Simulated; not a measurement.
The calculation used an electronic-structure code, DFT PBE, scalar-relativistic, plane waves, PAW. All cells share a 420 eV cutoff and Γ-centred k meshes spaced about 0.3 Å⁻¹ or finer (0.25 for metals, 2π included). Collinear spin in cells that started with moments and kept them past the coarse steps, no spin elsewhere.

Temperature and zero-point effects are left out. All come from trial cells, and lower structures may exist.

Question: Which of these relaxed structures of Cu3RhN4 is the lowest in energy?
A.

```xyz
8
Lattice="5.1849 0.0000 0.0000 -2.5925 4.4903 0.0000 0.0000 0.0000 4.7847" Properties=species:S:1:pos:R:3 pbc="T T T"
Cu    0.0000    2.9935    0.0000
Cu    2.5925    1.4968    0.0000
Cu    0.0000    0.0000    2.3924
Rh    0.0000    0.0000    0.0000
N     0.0000    2.9935    1.8242
N     0.0000    2.9935    2.9605
N     2.5925    1.4968    2.9605
N     2.5925    1.4968    1.8242
```

B.

```xyz
8
Lattice="4.5014 0.0000 0.0000 0.0000 4.5014 0.0000 0.0000 0.0000 4.5014" Properties=species:S:1:pos:R:3 pbc="T T T"
Cu    2.2507    2.2507    0.0000
Cu    2.2507    0.0000    2.2507
Cu    0.0000    2.2507    2.2507
Rh    0.0000    0.0000    0.0000
N     3.4123    3.4123    1.0891
N     3.4123    1.0891    3.4123
N     1.0891    3.4123    3.4123
N     1.0891    1.0891    1.0891
```

C.

```xyz
8
Lattice="-1.8685 3.1413 4.5515 1.8685 -3.1413 4.5515 1.8685 3.1413 -4.5515" Properties=species:S:1:pos:R:3 pbc="T T T"
Cu    0.0000    0.0000    2.0626
Cu    0.0000    0.0000    7.0403
Cu    0.0000    0.0000    4.5515
Rh    1.8685    0.0000    0.0000
N     0.6060    1.5994    0.0000
N     1.2625    1.5419    4.5515
N     0.6060    4.6832    0.0000
N     1.2625   -1.5419    4.5515
```

D.

```xyz
8
Lattice="4.9017 0.0000 0.0000 0.0000 4.9017 0.0000 0.0000 0.0000 7.5458" Properties=species:S:1:pos:R:3 pbc="T T T"
Cu    0.0000    2.4509    3.8288
Cu    2.4509    0.0000    3.7170
Cu    2.4509    2.4509    3.7729
Rh    0.0000    0.0000    0.0000
N     1.8854    0.0000    7.1617
N     3.0163    0.0000    7.1617
N     0.0000    3.0163    0.3841
N     0.0000    1.8854    0.3841
```

Answer: C. It has space group Immm (No. 71); the next, D, with space group P-4m2 (No. 115), lies 13 meV/atom higher. Largest moments: C no spin, D no spin, B no spin, A 0.5 μB. Counting N atoms around Cu and Rh (those within 1.25 times the shortest such distance or 1.15 times the sum of covalent radii; a plus sign parts nearer from farther groups; the shortest distance is added where it is long for a bond; a slash parts the counts of unlike sites), the lowest has Cu 4/4+4 from 2.7 Å, Rh 4 and the next has Cu 2+2 from 3.5 Å/8+8 from 4.2 Å, Rh 4. The lowest holds N–N pairs (shortest 1.21 Å); the next holds N–N pairs as short as in free N₂ molecules (shortest 1.13 Å). Even the lowest lies +0.76 eV/atom against the elements.

For metals, differences of a few meV/atom aren't resolved. Weakly bound directions are ill-defined at this level, which has no dispersion term (P-4m2), and this can change margins and order among such cells. The magnetic state reached may not be the lowest. Cells relaxed within their symmetry can be saddle points. Some structure types and database cells were kept out of the candidates from the start, so a known form may be missing.

Run times: 8 of the runs behind this (inputs of 8 atoms; 3 unconverged or failed) lasted 67 s to 8.4 min of wall time each (median 3.9 min), on one thread of Arm Neoverse V1. Launch command: `dft run input.yaml --threads 1 --pin off --max-ram 2560MiB --backend cpu --events-out ev --progress --plain --runs-dir out`. The hosts were shared with other jobs. The program was a development build.
